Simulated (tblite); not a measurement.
Settings test, tblite on MgS

Simulated with tblite 0.8.0. This is a test of settings. The cell was built from a prototype and was relaxed with r2SCAN in plane waves (unnamed code). Not every such cell is a known phase. All runs are without spin polarisation.

Space group P6_3/mmc (No. 194), hexagonal; conventional cell a = 3.645 Å, c = 6.147 Å, 17.69 Å³ an atom. Mg is surrounded by 6 S at 2.61 Å; S is surrounded by 6 Mg at 2.61 Å.

The base run uses GFN2-xTB on a cluster of 72 atoms.

```python
import json
from ase import Atoms
from ase.build import make_supercell
from ase.units import Bohr, GPa, Hartree
from tblite.interface import Calculator

atoms = Atoms(['Mg', 'Mg', 'S', 'S'],
              cell=[[3.645435, 0.0, 0.0], [-1.822717, 3.157039, 0.0], [0.0, 0.0, 6.147356]],
              scaled_positions=[[0.0, -0.0, 0.0], [0.0, -0.0, 0.5], [0.333333, 0.666667, 0.25], [0.666667, 0.333333, 0.75]],
              pbc=True)
cluster = make_supercell(atoms, [[3, 0, 0], [0, 3, 0], [0, 0, 2]])
calc = Calculator('GFN2-xTB', cluster.numbers, cluster.positions / Bohr, lattice=cluster.cell[:] / Bohr, periodic=cluster.pbc)
calc.set('temperature', 0.02 / Hartree)
calc.set('max-iter', 150)
res = calc.singlepoint()
levels = res.get('orbital-energies') * Hartree
nv = round(res.get('orbital-occupations').sum() / 2)
cells = len(cluster) // len(atoms)
out = {'energy_per_cell': res.get('energy') * Hartree / cells, 'homo': levels[nv - 1], 'lumo': levels[nv],
       'stress': (-res.get('virial') * Hartree / cluster.get_volume() / GPa).tolist(), 'charges': res.get('charges')[:len(atoms)].tolist(), 'electrons': 2 * nv / cells}
json.dump(out, open('results.json', 'w'))
for key, value in out.items():
    print(key, value)
```

Command: `python run.py`. It took 19 s on 1 thread of Arm Neoverse N1, on a shared host, peak memory 0.15 GiB.

It converged with a gap of 0.36 eV and a pressure of -1.08 GPa (positive in compression). xTB was fitted to molecules, so gaps, charges and pressures of solids can be far off.

Each further run moved one setting: temperature (electronic temperature in eV); accuracy (scale of the thresholds); mixer-damping (damping of the charge mixer); charge (charge of the whole cluster); cluster (size of the cluster in conventional cells). Changes are from the base run, which isn't itself converged in every setting; energies of another Hamiltonian, functional, basis or charge aren't compared, and those at a high electronic temperature are mostly its entropy term.

```tsv
setting	how it ended	gap change (eV)	energy change (meV/atom)	pressure change (GPa)	time (s)
temperature = 0.1	converged	0.05	-1.5	0.51	18
accuracy = 10.0	converged	0.00	0.0	0.00	17
mixer-damping = 0.7	converged	0.00	0.0	0.00	18
charge = 2.0 (poor on purpose)	converged	–	–	–	20
cluster = 1x1x1 (poor on purpose)	converged	-0.32	2123.8	27.53	2.1
```

accuracy = 10.0 changes nothing that matters here. mixer-damping = 0.7 changes nothing that matters here.
